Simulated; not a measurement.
# 7 guesses for Si₄N and where they end

Theory: DFT PBE, scalar-relativistic, plane waves, PAW. All cells share a 420 eV cutoff and Γ-centred k meshes spaced at most about 0.3 Å⁻¹ (about 0.25 or finer for metals, 2π included). Collinear spin in cells that started with moments and kept them past the coarse steps, no spin elsewhere.

Each guess was relaxed in cell and atoms at zero pressure, within the symmetry of its start. All energies are static (0 K, no zero-point motion). Coordination counts Si atoms around N (those within 1.25 times the shortest such distance or 1.15 times the sum of covalent radii; the shortest distance is added where it is long for a bond).

```
guess    made from  start group  V start (Å³/atom)  end group  V end (Å³/atom)  coordination at the end  gap on mesh (eV)  largest moment (μB)  E over the lowest end (meV/atom)
    1    Co4N type        Pm-3m               13.9      Pm-3m             13.2                      N 6                 0                    -                               543
    2  random cell        P-62m               13.8     P6/mmm             15.7                      N 2                 0                    -                               563
    3   RuRh4 type         R-3m               14.9       R-3m             12.4                      N 6                 0                    -                               298
    4  random cell          R3m               15.2        R3m             13.9                      N 4                 0                    -                                 0
    5   SrAl4 type       I4/mmm               17.3     I4/mmm             16.7          N 18 from 3.1 Å                 0                  1.8                               979
    6   YbAu4 type         I4/m               12.4     I4/mmm             12.9           N 8 from 2.3 Å                 0                    -                               542
    7    CrB4 type         Immm               12.5          ?                ?                        ?                 ?                    ?                                 ?
```

Guess 7 as it starts:

```
Si N
1.0
    -1.70364    2.81688    3.25435
     1.70364   -2.81688    3.25435
     1.70364    2.81688   -3.25435
Si N
4 1
Direct
  0.15080 0.34410 0.80670
  0.84920 0.65590 0.19330
  0.46260 0.65590 0.80670
  0.53740 0.34410 0.19330
  0.00000 0.00000 0.00000
```

Problem. Fill in the missing row: what does this guess relax into, and where does it rank?

Solution. It ends in space group Immm (No. 71), with a = 3.983 Å, b = 5.674 Å, c = 7.262 Å, 16.4 Å³/atom and no gap; its coordination is N 4, without spin. It lies 181 meV/atom over the lowest end, above guess 4 and below guess 3. Counting Si atoms around N, this end and the lowest (guess 4) both have N 4. This end holds Si–Si nets (shortest 2.36 Å); the lowest (guess 4) holds Si–Si units of three or more atoms (shortest 2.39 Å).

```
Si N
1.0
    -1.99142    2.83680    3.63105
     1.99142   -2.83680    3.63105
     1.99142    2.83680   -3.63105
Si N
4 1
Direct
  0.89369 0.16283 0.73086
  0.10631 0.83717 0.26914
  0.43197 0.16283 0.26914
  0.56803 0.83717 0.73086
  0.00000 0.00000 0.00000
```

Formation energies are uncorrected and refer to the elements' standard structures at the same level (N₂ as a molecule).

Problem. Is the lowest end bound against the elements?

Solution. No: its formation energy is +0.19 eV/atom. A positive value: parting into the elements would lower its energy.

The k mesh leaves some 4 meV/atom of noise in the energy of each metallic cell. A magnetic state wasn't ruled out in cells without spin, among them R-3m. Another magnetic order may lie lower. Cells relaxed within their symmetry can be saddle points. A lower structure may well exist outside this small set. Some types were kept out of the candidates beforehand, so the set may lack a known form.

Time and hardware: 7 of the runs behind this (PBE cell relaxation; inputs of 5 atoms) took 44 s to 8.2 min of wall time each (median 3.5 min), on one thread of Intel Xeon at 2.7 GHz. Launch command: `dft run input.yaml --threads 1 --pin off --max-ram 2560MiB --backend cpu --events-out ev --progress --plain --runs-dir out`. The hosts were shared, and the program was a development build.
